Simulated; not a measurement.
CaC2-type HfC₂

Computed with an electronic-structure code (plane waves, PAW, 420 eV cutoff): PBEsol, scalar-relativistic, no spin polarisation, Γ-centred 12×12×12 mesh, 0.05 eV Gaussian smearing; PAW files: the program's generated set soft_2.

```
CELL_PARAMETERS angstrom
-1.65730 1.65730 2.92278
1.65730 -1.65730 2.92278
1.65730 1.65730 -2.92278
ATOMIC_POSITIONS crystal
Hf 0.00000 0.00000 0.00000
C 0.38549 0.38549 0.00000
C 0.61451 0.61451 0.00000
```

The cell came from substitution into a structure type; whether the compound takes it is for experiment to say.

The cell is relaxed to zero pressure at this level.

The cell has space group I4/mmm (read at 0.01 Å). In it the stress is 0.00, 0.00, 0.00, 0.00, 0.00, 0.00 GPa and the largest force component 0.000 eV/Å. Each change below starts from this cell, without further relaxation. Stress is in GPa, positive in compression, in the order xx, yy, zz, yz, xz, xy; energies are counted from the cell above and are free energies with the smearing's entropy, which match forces and stress in a metal.

**Question.** What happens when atom 1 (Hf) is moved by 0.12 Å along x?

**Answer.** The energy changes by 95.7 meV per cell, and the force on it along the shift is -1.585 eV/Å (−F/u = 13.21 eV/Å²). Stress: 1.59, 2.71, -0.17, 0.00, 0.00, 0.00.
```
atom  Fx (eV/Å)     Fy      Fz
 Hf1     -1.585  0.000   0.000
  C2      0.793  0.000  -0.078
  C3      0.793  0.000   0.078
```
In a harmonic crystal the energy would rise by −½F·u = ½ × 13.21 × 0.12² eV = 95.1 meV, which matches.

**Question.** What stress follows from an engineering strain of 1 % in yz, atoms carried along?

**Answer.** -0.02, -0.03, 0.05, -0.24, 0.00, 0.00 GPa; the energy changes by 0.2 meV per cell.
The change of the stress over the strain gives a clamped-atom stiffness of about 24 GPa for this component.

Scalar-relativistic only: spin–orbit splittings of the heavy atoms' levels are missing.

Timing: 3 timed runs behind this (PBEsol single point; inputs of 3 atoms) needed 8.9 to 13 s of wall time each, on 4 threads (processor not recorded). The program was a development build.
